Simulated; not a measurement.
Computed with DFT PBE, scalar-relativistic, plane waves, PAW. Settings: cutoff 420 eV, Γ-centred meshes spaced at most about 0.3 Å⁻¹, and about 0.25 Å⁻¹ or finer for metals (2π included), Gaussian smearing. No spin polarisation in the final relaxations.

Temperature and zero-point effects are left out. All come from trial cells, and lower structures may exist.

Problem. Order these relaxed structures of Be2Cd2S by energy, lowest first, with the energy over the lowest of them.
A.

```cif
data_structure
_symmetry_space_group_name_H-M 'P-3m1'
_symmetry_Int_Tables_number 164
_cell_length_a 3.6726
_cell_length_b 3.6726
_cell_length_c 7.5378
_cell_angle_alpha 90.000
_cell_angle_beta 90.000
_cell_angle_gamma 120.000
_cell_volume 88.05
loop_
_atom_site_label
_atom_site_type_symbol
_atom_site_symmetry_multiplicity
_atom_site_Wyckoff_symbol
_atom_site_fract_x
_atom_site_fract_y
_atom_site_fract_z
_atom_site_occupancy
Be1 Be 2 d 0.33333 0.66667 0.54909 1
Cd1 Cd 2 d 0.33333 0.66667 0.22394 1
S1 S 1 a 0.00000 0.00000 0.00000 1
```

B.

```cif
data_structure
_symmetry_space_group_name_H-M 'P4mm'
_symmetry_Int_Tables_number 99
_cell_length_a 3.3792
_cell_length_b 3.3792
_cell_length_c 7.8189
_cell_angle_alpha 90.000
_cell_angle_beta 90.000
_cell_angle_gamma 90.000
_cell_volume 89.28
loop_
_atom_site_label
_atom_site_type_symbol
_atom_site_symmetry_multiplicity
_atom_site_Wyckoff_symbol
_atom_site_fract_x
_atom_site_fract_y
_atom_site_fract_z
_atom_site_occupancy
Be1 Be 2 c 0.50000 0.00000 0.74522 1
Cd1 Cd 1 b 0.50000 0.50000 0.99178 1
Cd2 Cd 1 a 0.00000 0.00000 0.21512 1
S1 S 1 a 0.00000 0.00000 0.58341 1
```

C.

```cif
data_structure
_symmetry_space_group_name_H-M 'I4/mmm'
_symmetry_Int_Tables_number 139
_cell_length_a 5.6740
_cell_length_b 5.6740
_cell_length_c 5.8929
_cell_angle_alpha 90.000
_cell_angle_beta 90.000
_cell_angle_gamma 90.000
_cell_volume 189.72
loop_
_atom_site_label
_atom_site_type_symbol
_atom_site_symmetry_multiplicity
_atom_site_Wyckoff_symbol
_atom_site_fract_x
_atom_site_fract_y
_atom_site_fract_z
_atom_site_occupancy
Be1 Be 4 e 0.00000 0.00000 0.67051 1
Cd1 Cd 4 c 0.00000 0.50000 0.00000 1
S1 S 2 a 0.00000 0.00000 0.00000 1
```

D.

```cif
data_structure
_symmetry_space_group_name_H-M 'Pmmm'
_symmetry_Int_Tables_number 47
_cell_length_a 3.1580
_cell_length_b 4.9552
_cell_length_c 6.9925
_cell_angle_alpha 90.000
_cell_angle_beta 90.000
_cell_angle_gamma 90.000
_cell_volume 109.42
loop_
_atom_site_label
_atom_site_type_symbol
_atom_site_symmetry_multiplicity
_atom_site_Wyckoff_symbol
_atom_site_fract_x
_atom_site_fract_y
_atom_site_fract_z
_atom_site_occupancy
Be1 Be 2 m 0.00000 0.21077 0.00000 1
Cd1 Cd 2 s 0.50000 0.00000 0.30076 1
S1 S 1 f 0.50000 0.50000 0.00000 1
```

Solution. B (0 meV/atom), D (175 meV/atom), C (315 meV/atom), A (333 meV/atom). Forms: B P4mm; D Pmmm; C I4/mmm; A P-3m1. Counting Be or Cd atoms around S (for each partner element, those within 1.25 times its shortest distance or 1.15 times the sum of covalent radii, where it is the nearest in units of that sum or under 1.3; a plus sign parts groups by distance over the sum of covalent radii): B has S 5; D has S 4; C has S 2+4; A has S 6.

Cells relaxed within their symmetry can be saddle points. Some types were kept out of the candidates beforehand, so the set may lack a known form.

Timing: 4 of the runs behind this (PBE cell relaxation; inputs of 5 atoms) took 34 to 62 s of wall time each, on one thread of Intel Xeon 6975P-C (Granite Rapids). Launch command: `dft run input.yaml --threads 1 --pin off --max-ram 2560MiB --backend cpu --events-out ev --progress --plain --runs-dir out`. The hosts were shared, so the times are rough. The program was a development build.
